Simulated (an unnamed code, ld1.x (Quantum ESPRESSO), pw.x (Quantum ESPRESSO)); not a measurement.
# Equation-of-state test of one ultrasoft potential (P (Z = 15))

phosphorus (P), ultrasoft, made with ld1.x (Quantum ESPRESSO) 7.5 (PBE, scalar-relativistic). Core [Ne], reference 3s2 3p3. Waves: 3s (bound): rcut 1.50, rcutus 1.65 bohr; 3s channel at -0.3 Ry: rcut 1.50, rcutus 1.65 bohr; 3p (bound): rcut 1.65, rcutus 2.15 bohr; 3p channel at 0.2 Ry: rcut 1.65, rcutus 2.15 bohr. Local part: all-electron potential smoothed inside 1.40 bohr (lloc = -1). Core correction: Bessel-smoothed model core inside 0.72 bohr. Augmentation charge: PSQ, inside the norm-conserving radii.

Atomic tests: cutoffs needed: 12 Ry and 18 Ry (the cutoffs (Ry, on a coarse ladder) from which the occupation-weighted sum of valence levels, in a spherical-Bessel basis at the reference potential, stays within 10 and 1 mRy of its value at 400 Ry); ghost test: no extra level below or beside the all-electron valence levels (s, p, d, f tested) (spherical-Bessel basis up to 400 Ry, 20 bohr box); largest excitation error: +30 meV (all-electron minus pseudo) for 3s2 3p0, out of 7 test configurations.

Crystal test: fcc P in pw.x 7.5, no spin, 14³ k-points, Fermi–Dirac smearing 0.01 Ry, cutoffs 40/320 Ry. The reference is all-electron LAPW (unnamed code) with the same functional, mesh and smearing; V0 and B0 come from Birch–Murnaghan fits to the pressures at five volumes. Errors are pseudo minus all-electron; Δ is the rms difference of the E(V) curves that follow from these fits, minima aligned, over ±6 % about the mean V0. Mesh and smearing are coarse, so the numbers serve the comparison and aren't converged zero-temperature values; the lattice is a test structure that the element need not adopt.

```json
{"V (Å³/atom)": "14.029", "P all-electron (GPa)": "3.66", "P pseudo (GPa)": "9.02"}
{"V (Å³/atom)": "14.398", "P all-electron (GPa)": "1.11", "P pseudo (GPa)": "5.99"}
{"V (Å³/atom)": "14.767", "P all-electron (GPa)": "-1.13", "P pseudo (GPa)": "3.33"}
{"V (Å³/atom)": "15.136", "P all-electron (GPa)": "-3.12", "P pseudo (GPa)": "0.95"}
{"V (Å³/atom)": "15.505", "P all-electron (GPa)": "-4.89", "P pseudo (GPa)": "-1.16"}
```

All-electron: a0 = 3.878 Å (V0 = 14.58 Å³/atom), B0 = 88.9 GPa.

Pseudopotential: mean pressure error (GPa): +4.50; a0 (Å): 3.941; a0 error (%): +1.62; B0 error (%): -1.1; Δ (meV/atom): 14.0. This is a poor potential for the solid.

Task: At the middle volume, how do free energy and pressure move when the wave cutoff is lowered (ecutrho held at 320 Ry)?

Result:

```json
{"cutoff (Ry)": "18", "shift of F (meV/atom)": "+15.9", "shift of P (GPa)": "-0.07"}
{"cutoff (Ry)": "24", "shift of F (meV/atom)": "+7.5", "shift of P (GPa)": "-0.14"}
{"cutoff (Ry)": "32", "shift of F (meV/atom)": "+0.8", "shift of P (GPa)": "-0.05"}
```

The run at the middle volume (104 k-points, 6 iterations) took about 4.4 s on one core of a shared host (Neoverse-V2, 96 threads, 742 GiB, load 66).
